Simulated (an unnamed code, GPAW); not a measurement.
## Geometry or basis: what sets the conductance of a Li chain with an H atom bridging one bond

Aim: the conductance of a Li chain with an H atom bridging one bond after relaxation, and whether geometry, basis or functional moves it most.

Calculated with GPAW 26.7.0 and the unnamed code; unnamed-code plane waves; relaxation of the junction with the lead ends held; PAW set soft_1, in the first sound run; inputs show where later runs differ.

This is a report of a sequence of runs, with most program output left out.

### Step 1. Set-up

The cell holds 13 atoms: 12 Li and 1 H. Its edges and angles: a = 9.000 Å, b = 9.000 Å, c = 35.600 Å, α = 90.0°, β = 90.0°, γ = 90.0°. Regions: left lead, 6 atoms (6 Li); channel, 1 atom (1 H); right lead, 6 atoms (6 Li). Vacuum lies along a and b. The structure is stacked along c, and the current runs across the ab planes.

Structure file:

```cif
data_structure
_symmetry_space_group_name_H-M 'P 1'
_symmetry_Int_Tables_number 1
_cell_length_a 9.0000
_cell_length_b 9.0000
_cell_length_c 35.6000
_cell_angle_alpha 90.000
_cell_angle_beta 90.000
_cell_angle_gamma 90.000
_cell_volume 2883.60
loop_
_atom_site_label
_atom_site_type_symbol
_atom_site_fract_x
_atom_site_fract_y
_atom_site_fract_z
_atom_site_occupancy
Li1 Li 0.50000 0.50000 0.04143 1
Li2 Li 0.50000 0.50000 0.12430 1
Li3 Li 0.50000 0.50000 0.20716 1
Li4 Li 0.50000 0.50000 0.29003 1
Li5 Li 0.50609 0.48974 0.37370 1
Li6 Li 0.50023 0.50439 0.45608 1
H7 H 0.56695 0.50011 0.49956 1
Li8 Li 0.50193 0.50144 0.54394 1
Li9 Li 0.49918 0.50240 0.62770 1
Li10 Li 0.50000 0.50000 0.70997 1
Li11 Li 0.50000 0.50000 0.79284 1
Li12 Li 0.50000 0.50000 0.87570 1
Li13 Li 0.50000 0.50000 0.95857 1
```

### Step 2. Relaxation

Transmission follows bond lengths closely, so the atoms between the held lead ends are relaxed first, from a slightly shaken start that lets symmetry break.

Input file input.yaml:

```yaml
crystal:
  lattice:
    - [9.0, 0.0, 0.0]
    - [0.0, 9.0, 0.0]
    - [0.0, 0.0, 35.6]
  atoms:
    - { symbol: Li, position: [0.5, 0.5, 0.0414325843] }
    - { symbol: Li, position: [0.5, 0.5, 0.1242977528] }
    - { symbol: Li, position: [0.5, 0.5, 0.2071629213] }
    - { symbol: Li, position: [0.5, 0.5, 0.2900280899] }
    - { symbol: Li, position: [0.5060891885, 0.4897388936, 0.3737006157] }
    - { symbol: Li, position: [0.5002321241, 0.5043941667, 0.4560833954] }
    - { symbol: H, position: [0.5669489241, 0.5001058125, 0.4995649752] }
    - { symbol: Li, position: [0.5019349497, 0.5014403562, 0.5439408657] }
    - { symbol: Li, position: [0.4991756539, 0.5023981356, 0.6277002663] }
    - { symbol: Li, position: [0.5, 0.5, 0.7099719101] }
    - { symbol: Li, position: [0.5, 0.5, 0.7928370787] }
    - { symbol: Li, position: [0.5, 0.5, 0.8757022472] }
    - { symbol: Li, position: [0.5, 0.5, 0.9585674157] }
kpoints:
  mp_grid: { grid: [1, 1, 2] }
hamiltonian:
  xc: pbe
  pseudopotentials: { kind: paw, paw: { folder: soft_1 } }
scf:
  occupations: { method: fermi_dirac, width: 0.1 }
relax:
  f_tol: 0.03
  max_steps: 80
  constraints: [{ sites: [0, 1, 2, 3, 9, 10, 11, 12] }]
```

Run with:

```console
$ dft run input.yaml --threads 4 --pin off --max-ram 8192MiB --backend cpu --events-out ev --progress --plain --runs-dir out
```

Elapsed: 26 s, on 4 threads of Intel Xeon Platinum 8559C (Emerald Rapids), shared host; peak memory 1.8 GiB.

Relaxation path:

| step | energy less that of the first step (eV) | largest force component (eV/Å) |
| --- | --- | --- |
| 1 | 0.0000 | 0.1920 |
| 2 | -0.0316 | 0.1188 |
| 3 | -0.0666 | 0.0559 |
| 4 | -0.0963 | 0.0684 |
| 5 | -0.1253 | 0.0644 |
| 6 | -0.1508 | 0.0496 |
| 7 | -0.1686 | 0.0258 |
| 8 | -0.1686 | 0.0258 |
| 9 | -0.1773 | 0.0152 |
| 10 | -0.1822 | 0.0185 |
| 11 | -0.1868 | 0.0232 |

The atoms that moved most (Å):

```
atom      dx      dy      dz  length
 Li5  -0.441  -1.301  -0.191   1.387
 Li9  -1.292   0.175   0.060   1.305
  H7  -0.375   0.057  -0.036   0.381
 Li6   0.147  -0.246  -0.168   0.332
 Li8  -0.045   0.084   0.064   0.114
```

Numbers from this step:

| Property | Result |
| --- | --- |
| free energy | -2460.7957 eV |
| smearing term TS | 0.2632 eV |
| symmetry operations | 1 |

The relaxation lowered the energy of the cell by 0.187 eV.

### Step 3. Plane-wave reference (PBE)

Plane waves give the reference curve, free of the bias of atom-centred orbitals.

This step: unnamed-code plane waves; Landauer transmission by layers, zero bias; PAW set soft_1 (unnamed code).

Input file input.yaml:

```yaml
crystal:
  lattice:
    - [9.0, 0.0, 0.0]
    - [0.0, 9.0, 0.0]
    - [0.0, 0.0, 35.6]
  atoms:
    - { symbol: Li, position: [0.5, 0.5, 0.0414325843] }
    - { symbol: Li, position: [0.5, 0.5, 0.1242977528] }
    - { symbol: Li, position: [0.5, 0.5, 0.2071629213] }
    - { symbol: Li, position: [0.5, 0.5, 0.2900280899] }
    - { symbol: Li, position: [0.4570588339, 0.3452112005, 0.3683321114] }
    - { symbol: Li, position: [0.5165147745, 0.4770489709, 0.451352961] }
    - { symbol: H, position: [0.5253372468, 0.5064847445, 0.4985474955] }
    - { symbol: Li, position: [0.4968953466, 0.5107183432, 0.545733604] }
    - { symbol: Li, position: [0.3556591944, 0.5218218398, 0.6293744323] }
    - { symbol: Li, position: [0.5, 0.5, 0.7099719101] }
    - { symbol: Li, position: [0.5, 0.5, 0.7928370787] }
    - { symbol: Li, position: [0.5, 0.5, 0.8757022472] }
    - { symbol: Li, position: [0.5, 0.5, 0.9585674157] }
kpoints:
  mp_grid: { grid: [1, 1, 2] }
hamiltonian:
  xc: pbe
  pseudopotentials: { kind: paw, paw: { folder: soft_1 } }
scf:
  occupations: { method: fermi_dirac, width: 0.1 }
output:
  transmission:
    leads: [[0, 1]]
    e_range: [-2, 2]
    de: 0.025
    kmesh: [1, 1]
    reduced_basis: true
  write_potential: true
  write_density: true
  volumetric_format: npy
  elf: true
```

Elapsed: 28 s, on 4 threads; peak memory 1.9 GiB; 96 s of CPU time.

Numbers from this step:

```yaml
lead_level: 0 eV from the Fermi level
transmission_at_the_fermi_level_one_spin: 2.55e-4
open_channels_of_the_lead_at_the_fermi_level_one_spin: 1
step_of_the_potential_along_the_lead: 21.1 meV
offset_of_the_lead: 0 Å
filling_of_the_lead_less_its_bulk_value_in_size: 7.3 meV
conductance: 2.59e-4 G₀
```

One spin. Transmission, zone mean against energy, zero at the Fermi level:

| energy (eV) | transmission, zone mean |
| --- | --- |
| -2.000 | 0 |
| -1.900 | 0 |
| -1.800 | 0 |
| -1.700 | 0 |
| -1.600 | 0 |
| -1.500 | 0 |
| -1.400 | 0 |
| -1.300 | 0 |
| -1.200 | 0 |
| -1.100 | 0 |
| -1.000 | 0 |
| -0.900 | 0 |
| -0.800 | 0 |
| -0.700 | 6.0e-4 |
| -0.600 | 6.7e-4 |
| -0.500 | 7.4e-4 |
| -0.400 | 7.5e-4 |
| -0.300 | 6.9e-4 |
| -0.200 | 5.6e-4 |
| -0.100 | 4.0e-4 |
| 0.000 | 2.6e-4 |
| 0.100 | 1.4e-4 |
| 0.200 | 6.0e-5 |
| 0.300 | 1.6e-5 |
| 0.400 | 7.9e-8 |
| 0.500 | 1.3e-5 |
| 0.600 | 6.4e-5 |
| 0.700 | 1.8e-4 |
| 0.800 | 3.9e-4 |
| 0.900 | 7.7e-4 |
| 1.000 | 0.00129 |
| 1.100 | 0.00170 |
| 1.200 | 0.00122 |
| 1.300 | 1.5e-4 |
| 1.400 | 0 |
| 1.500 | 0.361 |
| 1.575 | 0.653 |
| 1.600 | 0.635 |
| 1.700 | 0.544 |
| 1.800 | 0.508 |
| 1.900 | 0.507 |
| 2.000 | 0.521 |

One spin. Table of open channels, zone mean by energy, zero at the Fermi level:

```csv
energy (eV),"open channels, zone mean"
-0.800,0
-0.700,1
-0.600,1
-0.500,1
-0.400,1
-0.300,1
-0.200,1
-0.100,1
0.000,1
0.100,1
0.200,1
0.300,1
0.400,1
0.500,1
0.600,1
0.700,1
0.800,1
0.900,1
1.000,1
1.100,1
1.200,1
1.300,1
1.400,0
1.500,2
1.600,2
1.700,2
1.800,2
1.900,2
2.000,2
```

Crystal 0, spin -, k parallel (0, 0); distinct values, listed up to 1.5 1/Å. Im kz of the slowest decaying states against energy, zero at the Fermi level:

```csv
energy (eV),decay 1 (Å⁻¹),decay 2 (Å⁻¹),decay 3 (Å⁻¹),decay 4 (Å⁻¹)
-2.000,0.643,0.961,1.18,1.21
-1.800,0.589,0.933,1.15,1.19
-1.600,0.530,0.904,1.13,1.16
-1.400,0.462,0.875,1.10,1.14
-1.200,0.381,0.844,1.08,1.12
-1.000,0.276,0.812,1.05,1.09
-0.800,0.0806,0.779,1.02,1.07
-0.600,0.744,0.997,1.05,1.19
-0.400,0.708,0.969,1.02,1.17
-0.200,0.669,0.939,0.994,1.14
0.000,0.628,0.909,0.968,1.12
0.200,0.585,0.877,0.940,1.10
0.400,0.537,0.844,0.912,1.07
0.600,0.485,0.810,0.883,1.05
0.800,0.427,0.775,0.852,1.02
1.000,0.360,0.360,0.737,0.821
1.200,0.276,0.276,0.698,0.788
1.400,0.0423,0.151,0.151,0.656
1.600,0.136,0.611,0.719,0.914
1.800,0.178,0.562,0.681,0.885
2.000,0.203,0.508,0.641,0.855
```

Crystal 0, spin -, k parallel (0, 0). The Re kz of states that move upwards by energy, zero at the Fermi level:

| energy (eV) | channel 1 (Å⁻¹) | channel 2 (Å⁻¹) |
| --- | --- | --- |
| -0.800 | - | - |
| -0.600 | 0.254 | - |
| -0.400 | 0.370 | - |
| -0.200 | 0.459 | - |
| 0.000 | 0.535 | - |
| 0.200 | 0.604 | - |
| 0.400 | 0.668 | - |
| 0.600 | 0.730 | - |
| 0.800 | 0.791 | - |
| 1.000 | 0.854 | - |
| 1.200 | 0.927 | - |
| 1.400 | - | - |
| 1.600 | 0.175 | 0.175 |
| 1.800 | 0.290 | 0.290 |
| 2.000 | 0.371 | 0.371 |

The electrostatic potential energy of an electron (with the applied field's), less the Fermi level, planar mean oscillates, so the rows of the table below give means over windows of 2.82 Å about each position, cut where the curve ends. Its maxima inside the range that stand out by 2 % of the span (Å: eV): 3.0: 3.22, 5.9: 3.20, 8.8: 3.18, 11.7: 2.97, 14.4: 2.92, 17.4: 2.91, 18.2: 2.90, 21.1: 2.93, 23.9: 3.01, 26.8: 3.19, 29.7: 3.21, 32.6: 3.22. Its minima: 1.5: 2.38, 4.5: 2.37, 7.4: 2.38, 10.4: 2.22, 13.1: 2.23, 16.0: 1.94, 17.8: 2.80, 19.4: 1.94, 22.4: 2.24, 25.2: 2.24, 28.2: 2.38, 31.1: 2.37, 34.1: 2.38.

Table of electrostatic potential energy of an electron (with the applied field's), less the Fermi level, planar mean by z; means over each step:

```
z (Å)  electrostatic potential energy of an electron (with the applied field's), less the Fermi level, planar mean (eV)
 1.41                                                                                                              2.88
 4.23                                                                                                              2.86
 7.05                                                                                                              2.87
 9.87                                                                                                              2.76
12.69                                                                                                              2.68
15.51                                                                                                              2.50
18.33                                                                                                              2.59
21.15                                                                                                              2.63
23.97                                                                                                              2.71
26.79                                                                                                              2.87
29.61                                                                                                              2.90
32.43                                                                                                              2.91
35.25                                                                                                              2.78
```

The valence density, planar mean oscillates, so the rows of the table below give means over windows of 2.97 Å about each position, cut where the curve ends. Its maxima inside the range that stand out by 2 % of the span (Å: e/Å³): 1.5: 0.0461, 4.5: 0.0459, 7.4: 0.0456, 10.4: 0.0448, 13.1: 0.0458, 16.0: 0.0437, 17.8: 0.0181, 19.4: 0.0444, 22.4: 0.0470, 25.2: 0.0447, 28.2: 0.0456, 31.1: 0.0459, 34.1: 0.0461. Its minima: 3.6: 0.00465, 5.2: 0.00456, 9.5: 0.00479, 11.1: 0.00440, 15.3: 0.00374, 16.8: 0.00509, 18.8: 0.00508, 20.2: 0.00368, 24.5: 0.00429, 26.1: 0.00477, 30.4: 0.00456, 32.0: 0.00465.

Table of valence density, planar mean by z; means over each step:

z (Å), valence density, planar mean (e/Å³) and a bar from the least value:
```
     1.49     0.0125 ##
     4.46     0.0125 #
     7.42     0.0126 ####
    10.39     0.0125 #
    13.36     0.0130 #########
    16.33     0.0143 ##############################
    19.30     0.0136 ###################
    22.27     0.0129 ########
    25.24     0.0124 
    28.21     0.0126 ###
    31.18     0.0125 #
    34.15     0.0130 ##########
```

Valence density in the ca plane at fractional y = 0.500, with atoms of Li and H within 0.2 Å of it. It is the smooth field of the valence electrons, not physical close to the nuclei.

Ten steps, logarithmic in the rise over the least value, from '0' (0.0 e/Å³) to '9' (6.8 e/Å³), each cell a mean:
```
00000000000000000000000000000000000000000000
00000000000000000000000000000000000000000000
00000000000000000000000000000000000000000000
00000000000000000000000000000000000000000000
00000000000000000000000000000000000000000000
00000000000000000000000000000000000000000000
00000000000000000000000000000000000000000000
00000000000000000000000000000000000000000000
00000000000000000000001111100000000000000000
10001000000000000001212233211000000000000000
11157410000000000026742455324641000000000000
11289721000000000138962465437972100000000001
11278611100000000015632344327872111111111111
11123200000000000000101222112321111113211111
00000000000000000000000011000000111158721110
00000000000000000000000000000000001169820000
00000000000000000000000000000000000025410000
00000000000000000000000000000000000000000000
00000000000000000000000000000000000000000000
00000000000000000000000000000000000000000000
00000000000000000000000000000000000000000000
00000000000000000000000000000000000000000000
00000000000000000000000000000000000000000000
00000000000000000000000000000000000000000000
```
Columns run along c (16.0 Å, from fractional 0.25 to 0.70 of the cell), rows up along a (9.0 Å). Atoms in or near the plane, at fractional coordinates: Li at (0.29, 0.50), H at (0.50, 0.53), Li at (0.55, 0.50), Li at (0.63, 0.36).

ELF in the ca plane at fractional y = 0.500, with atoms of Li and H within 0.2 Å of it. It is the smooth field of the valence electrons, not physical close to the nuclei.

Ten even steps from '0' (0.00 × 1e-1) to '9' (9.99 × 1e-1), each cell a mean:
```
00000000001234566410000000000013688875421000
11000000001234565310000000000001367654210000
22110000011345776310000000000000246653210000
43321111123467887410000000000000156654211000
66532222345678998510000011000000257765322111
88754334567789999620001356410000378876543332
99875556788999999720003799841001489988766544
99975568899999999720017999982001699999888765
99731258999999999610018999992001799999999974
98300017999999999300007999970000599999999961
96026205999999999216715999941530399999999940
95069704999999999118924999925970399999999940
95058504999999999304405999914850499842379950
97101017999999999610006999920201799301017982
99510159999999999940006999820015997027503997
99864589999999999972002687410159995049702999
99876688999999999972000232100389996014203999
88765567899999999972000000001489999300016999
76544446778999999962000000001589999842369998
44322233567889999862000000001599999998899987
22111112345678899852000000002699999999998875
11000001123567888752000000002589999999987653
00000000012345777641000000001489999998876431
00000000001234566531000000000158899887653210
```
Columns run along c (16.0 Å, from fractional 0.25 to 0.70 of the cell), rows up along a (9.0 Å). Atoms in or near the plane, at fractional coordinates: Li at (0.29, 0.50), H at (0.50, 0.53), Li at (0.55, 0.50), Li at (0.63, 0.36).

Electrostatic potential energy in the ca plane at fractional y = 0.500, with atoms of Li and H within 0.2 Å of it. With pseudopotentials it is smooth inside the atoms' cores, unlike the true potential.

Ten even steps from '0' (-20 eV) to '9' (1 eV), each cell a mean:
```
99999999999999999999999999999999999999999999
99999999999999999999999999999999999999999999
99999999999999999999999999999999999999999999
99999999999999999999999999999999999999999999
99999999999999999999999999999999999999999999
99999999999999999999999999999999999999999999
99999999999999999999999999999999999999999999
99999999999999999988899999999889999999999999
99888889999999999887789999998888999999999998
98765678999999999864358988986567899999999987
87510158999999998730017612762015899999999986
87300047899999998720006601740003789999999874
87400057899999998741027877850004789887788875
88642478999999999875568999974236888753468887
99877789999999999988789999987778888510047888
99988899999999999998899999998888988500037899
99999999999999999999999999999999998620157899
99999999999999999999999999999999998765678999
99999999999999999999999999999999999888889999
99999999999999999999999999999999999998899999
99999999999999999999999999999999999999999999
99999999999999999999999999999999999999999999
99999999999999999999999999999999999999999999
99999999999999999999999999999999999999999999
```
Columns run along c (16.0 Å, from fractional 0.25 to 0.70 of the cell; values clipped at the 3rd and 97th percentile), rows up along a (9.0 Å). Atoms in or near the plane, at fractional coordinates: Li at (0.29, 0.50), H at (0.50, 0.53), Li at (0.55, 0.50), Li at (0.63, 0.36).

The largest of the program's own error estimates on the conductance is 22 %. T at the Fermi level is 2.6e-4 of 1 open channels a spin.

[end of part 1 of 2]

[Logs are printed without paths, hosts, clocks, repeated set-up lines and the standing remarks that a program may print on its own settings, such as how far it seeks lower states.]

[Hosts, paths, dates, database ids (printed as entryN), source tags and the programs' standing remarks are cut or masked in the printed files.]
